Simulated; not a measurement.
# Mg₃Ir: reading a single point

```yaml
crystal:
  lattice:
    - [4.72862, 0.02309, 0.04185]
    - [-2.34431, 4.07946, -0.02080]
    - [0.07570, 0.00025, 8.30888]
  atoms:
    - { symbol: Ir, position: [0.31553, 0.69416, 0.58764] }
    - { symbol: Mg, position: [0.68966, 0.33421, 0.08783] }
    - { symbol: Mg, position: [0.33028, 0.67462, 0.90449] }
    - { symbol: Mg, position: [0.66801, 0.34159, 0.43052] }
    - { symbol: Mg, position: [0.98826, 0.95189, 0.25379] }
    - { symbol: Mg, position: [0.00804, 0.01035, 0.74441] }
    - { symbol: Ir, position: [0.31713, 0.64275, 0.26337] }
    - { symbol: Mg, position: [0.64898, 0.32971, 0.75120] }
```

Method: PBE, with U = 1.76 eV and J = 0.51 eV on Ir d (all-electron-ortho-atomic projectors), collinear spin; PAW, plane waves to 420 eV, 5×5×2 (shifted by 0.5, 0, 0 steps) mesh, methfessel-paxton occupations (width 0.0251 eV), atoms fixed.

The state carries no moments; the state need not be the lowest.

What happens at the Fermi level?

It is a metal, with about 4 states/eV a cell as the mean within 0.25 eV of the Fermi level.

Is the cell too large or too small?

The pressure is -3.6 GPa (compression positive), so with the atoms held at these fractions the cell would first shrink; the forces are large, so a full relaxation may end otherwise. The principal stresses -4.7, -4.1, -2.0 GPa differ, so its shape would change too.

How is the charge shared?

Bader charges in e: Mg +0.44 to +1.44, Ir -3.57 to -3.43. In the mean Mg gives up most and Ir takes most.

Describe some of the short contacts.

Mg–Ir at 2.60 Å: least valence density 0.23 e/Å³ and ELF 0.13 there. Mg–Mg at 2.64 Å: least valence density 0.14 e/Å³ and ELF 0.35 there. Ir–Ir at 2.70 Å: least valence density 0.45 e/Å³ and ELF 0.36 there. Both are smooth PAW fields, read partly inside the augmentation spheres.

Origin: a cell with a point defect, so it need not be a known compound. Caveats: the k mesh is coarse if the cell is a metal.

The run behind this (8 atoms in its input) took 3.3 min of wall time on one thread (processor not recorded). The program was a development build.
